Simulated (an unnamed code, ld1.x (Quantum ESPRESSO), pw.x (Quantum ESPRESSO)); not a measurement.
**Equation-of-state test of one TM potential (magnesium)**

ld1.x (Quantum ESPRESSO) 7.5 input, shortened:

```
&input
   title='Mg', zed=12., rel=1, dft='PBESOL', iswitch=3,
   config='[Ne] 3s2 3p0 3d-2'
 /
 &inputp
   pseudotype=2, tm=.true., lloc=1,
   nlcc=.false.
 /
3
3S  1  0   2.00   0.00  2.50  2.50  0.0
3D  3  2  -2.00   0.10  2.40  2.40  0.0
3P  2  1   0.00   0.00  2.25  2.25  0.0
 &test
   configts(1)='3s2 3p0'
 /
```

Atomic tests: cutoffs needed: 6 Ry and 18 Ry (the cutoffs (Ry, on a coarse ladder) from which the occupation-weighted sum of valence levels, in a spherical-Bessel basis at the reference potential, stays within 10 and 1 mRy of its value at 400 Ry); ghost test: no extra level below or beside the all-electron valence levels (s, d, p, f tested) (spherical-Bessel basis up to 400 Ry, 20 bohr box); largest excitation error: +65 meV (all-electron minus pseudo) for 3s0 3p1, out of 5 test configurations.

Crystal test: bcc Mg in pw.x 7.5, no spin, 13³ k-points, Fermi–Dirac smearing 0.01 Ry, cutoffs 35/140 Ry. The reference is all-electron LAPW (unnamed code) with the same functional, mesh and smearing; V0 and B0 come from Birch–Murnaghan fits to the pressures at five volumes. Errors are pseudo minus all-electron; Δ is the rms difference of the E(V) curves that follow from these fits, minima aligned, over ±6 % about the mean V0. Mesh and smearing are coarse, so the numbers serve the comparison and aren't converged zero-temperature values; the lattice is a test structure that the element need not adopt.

All-electron: a0 = 3.559 Å (V0 = 22.55 Å³/atom), B0 = 36.1 GPa.

**Question.** How far does the potential miss the all-electron equation of state?

**Answer.** mean pressure error (GPa): +0.30; a0 (Å): 3.570; a0 error (%): +0.29; B0 error (%): -3.6; Δ (meV/atom): 1.5.

```csv
V (Å³/atom),P all-electron (GPa),P pseudo (GPa)
21.324,2.25,2.54
21.885,1.14,1.44
22.446,0.16,0.47
23.007,-0.70,-0.40
23.568,-1.46,-1.16
```

**Question.** At the middle volume, how do free energy and pressure move when the wave cutoff is lowered (ecutrho kept at four times it)?

**Answer.**

| cutoff (Ry) | shift of F (meV/atom) | shift of P (GPa) |
| --- | --- | --- |
| 16 | +10.0 | -0.15 |
| 21 | +1.5 | -0.02 |
| 28 | +0.7 | +0.02 |

The run at the middle volume (84 k-points, 6 iterations) took about 3.2 s on one core of a shared host (Neoverse-V2, 96 threads, 742 GiB, load 26).
